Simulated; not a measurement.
## Formation energy of AuCu3-type YSn₃

The computed numbers are results of PBE, scalar-relativistic (no spin polarisation) in a plane-wave PAW code at 420 eV, 8×8×8 k-mesh, Gaussian smearing of 0.05 eV. The datasets are the program's generated set soft_2.

The compound is reported in the structure type of the start.

It takes space group Pm-3m (No. 221, cubic). The conventional cell has a = 4.725 Å, b = 4.725 Å, c = 4.725 Å, α = 90.00°, β = 90.00°, γ = 90.00°. Y (site symmetry m-3m) has 12 Sn at 3.34 Å as nearest neighbours. Sn (site symmetry 4/mmm) is surrounded by 4 Y at 3.34 Å and 8 Sn at 3.34 Å. (Shells end 15 % past the nearest neighbour.)

The elements were computed in their standard states with the same datasets, cutoff and functional. Tin is taken as white (β) tin. Total energies depend on the potentials used, so only differences within one code and one set of settings carry meaning.

Energy of the relaxed cell (4 atoms, smearing extrapolated to zero): -21923.034 eV. Elements, in eV/atom: Y -3848.670, Sn -6024.173.

Q: What is the formation energy?

A: [-21923.034 − (1 × -3848.670 + 3 × -6024.173)] / 4 = -0.46 eV/atom, or -45 kJ per mole of atoms.

The value is for 0 K, without zero-point energy. A negative value shows stability against the elements alone, not against other compounds or structures.

With 53 valence electrons in the calculation's cell and no magnetic order, the bands, two electrons each, can't all be full or empty: band theory demands a metal. (Only strong correlation, outside this picture, could make a Mott insulator of it.)

The PBE single point behind this (4 atoms in its input) took 27 s of wall time on 2 threads of Arm Neoverse V1, with a peak memory of 0.52 GiB. Command: `dft run input.yaml --threads 2 --pin off --max-ram 2662MiB --backend cpu --events-out ev --progress --plain --runs-dir out`. The host was shared with other jobs. The program was a development build.
